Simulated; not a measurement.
# Lu3AlN4 (R-3m) at 2 levels of theory

One geometry, relaxed with PBE; plane waves with PAW potentials, scalar-relativistic. No spin polarisation. Gaps are the least over mesh and band path; pressure is positive in compression.

```
CELL_PARAMETERS angstrom
1.63686 0.94504 10.58061
-1.63686 0.94504 10.58061
0.00000 -1.89009 10.58061
ATOMIC_POSITIONS crystal
Lu 0.50000 0.50000 0.50000
Lu 0.74549 0.74549 0.74549
Lu 0.25451 0.25451 0.25451
Al 0.00000 0.00000 0.00000
N 0.87719 0.87719 0.87719
N 0.12281 0.12281 0.12281
N 0.36869 0.36869 0.36869
N 0.63131 0.63131 0.63131
```

```csv
level,cutoff (eV),k mesh,gap (eV),pressure (GPa)
PBE,420,12×12×12,0.20,0.0
```

Task: What comes out on the same cell with r2SCAN?

Result:
```tsv
level	cutoff (eV)	k mesh	gap (eV)	pressure (GPa)
r2SCAN	500	12×12×12	0.57	-3.5
```

Spin-orbit coupling matters for the bands of heavy elements and is left out.

The cell was found from a proposed guess, not taken from experiment.

Timing: 4 of the runs behind this (inputs of 8 atoms) took 87 s to 8.5 min of wall time each, on one thread of AMD EPYC 7R43 (Zen 3). The hosts were shared, and the program was a development build.
